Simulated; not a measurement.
Method: DFT PBE, scalar-relativistic, plane waves, PAW. Cutoff 420 eV, Γ-centred meshes of about 0.25 Å⁻¹ or finer for metals and 0.3 Å⁻¹ for insulators (2π included), Gaussian smearing. No spin polarisation.

Temperature and zero-point effects are left out.

Two relaxed structures of Ga₇As:

A.

```yaml
crystal:
  lattice:
    - [4.41772, 0.00000, 0.00000]
    - [0.00000, 4.41772, 0.00000]
    - [0.00000, 0.00000, 7.91019]
  atoms:
    - { symbol: Ga, position: [0.00000, 0.00000, 0.50000] }
    - { symbol: Ga, position: [0.50000, 0.50000, 0.50000] }
    - { symbol: Ga, position: [0.00000, 0.50000, 0.24781] }
    - { symbol: Ga, position: [0.50000, 0.00000, 0.24781] }
    - { symbol: Ga, position: [0.50000, 0.50000, 0.00000] }
    - { symbol: Ga, position: [0.00000, 0.50000, 0.75219] }
    - { symbol: Ga, position: [0.50000, 0.00000, 0.75219] }
    - { symbol: As, position: [0.00000, 0.00000, 0.00000] }
```

B.

```yaml
crystal:
  lattice:
    - [4.43335, 0.00000, 0.00000]
    - [0.00000, 5.04188, 0.00000]
    - [-0.04556, 0.00000, 7.44741]
  atoms:
    - { symbol: Ga, position: [0.08822, 0.00000, 0.83485] }
    - { symbol: Ga, position: [0.40104, 0.00000, 0.34705] }
    - { symbol: Ga, position: [0.58653, 0.00000, 0.66718] }
    - { symbol: Ga, position: [0.87154, 0.50000, 0.65586] }
    - { symbol: Ga, position: [0.14136, 0.50000, 0.35106] }
    - { symbol: Ga, position: [0.37558, 0.50000, 0.83741] }
    - { symbol: Ga, position: [0.63195, 0.50000, 0.14695] }
    - { symbol: As, position: [0.90379, 0.00000, 0.15964] }
```

Task: Which form is favoured at zero pressure, and by what margin per atom?

Result: B is lower, by 27 meV/atom. A has Ga and As ordered on fcc sites, space group P4/mmm (No. 123), 19.3 Å³/atom and no gap on its mesh; B has space group Pm (No. 6), 20.8 Å³/atom and no gap. Counting Ga atoms around As (those within 1.25 times the shortest such distance or 1.15 times the sum of covalent radii, 1.27 where that leaves under three; a plus sign parts nearer from farther groups; the shortest distance is added where it exceeds 1.18 times the sum of covalent radii), A has As 12 from 3.0 Å and B has As 5+2. The lower one is the more open, so pressure narrows the difference. In A, around Ga on a site of symmetry 4/mmm lie 12 Ga at 2.98–3.12 Å; around Ga on a second site of symmetry 4/mmm lie 12 Ga at 2.98–3.12 Å; As has 12 Ga at 2.95–3.12 Å; 2 more sites not described. In B, around Ga on its first site lie 2 Ga at 2.54 Å, 1 As at 2.56 Å, 2 Ga at 2.82 Å and 2 Ga at 3.01 Å; Ga on its second site is surrounded by 1 Ga at 2.52 Å, 2 As at 2.60–2.64 Å, 2 Ga at 2.77 Å and 2 Ga at 3.11 Å; As has 3 Ga at 2.56–2.64 Å, 2 Ga at 2.80 Å and 2 Ga at 3.08 Å; 5 more sites not described. Both come from trial cells of a structure search.

The k mesh leaves some 4 meV/atom of noise in the energy of each metallic cell. With atoms moved at random, B ended within 5 meV/atom of its own energy, in a cell of lower symmetry. Other cells relaxed within their symmetry can be saddle points.

Cost: one of the runs behind this, the PBE cell relaxation (8 atoms in its input), took 52 s (wall time) on 4 threads of Arm Neoverse V2, with a peak memory of 0.88 GiB. The command was `dft run input.yaml --threads 4 --pin off --max-ram 10240MiB --backend cpu --events-out ev --progress --plain --runs-dir out`. The host was shared, so the time is rough. The program was a development build.
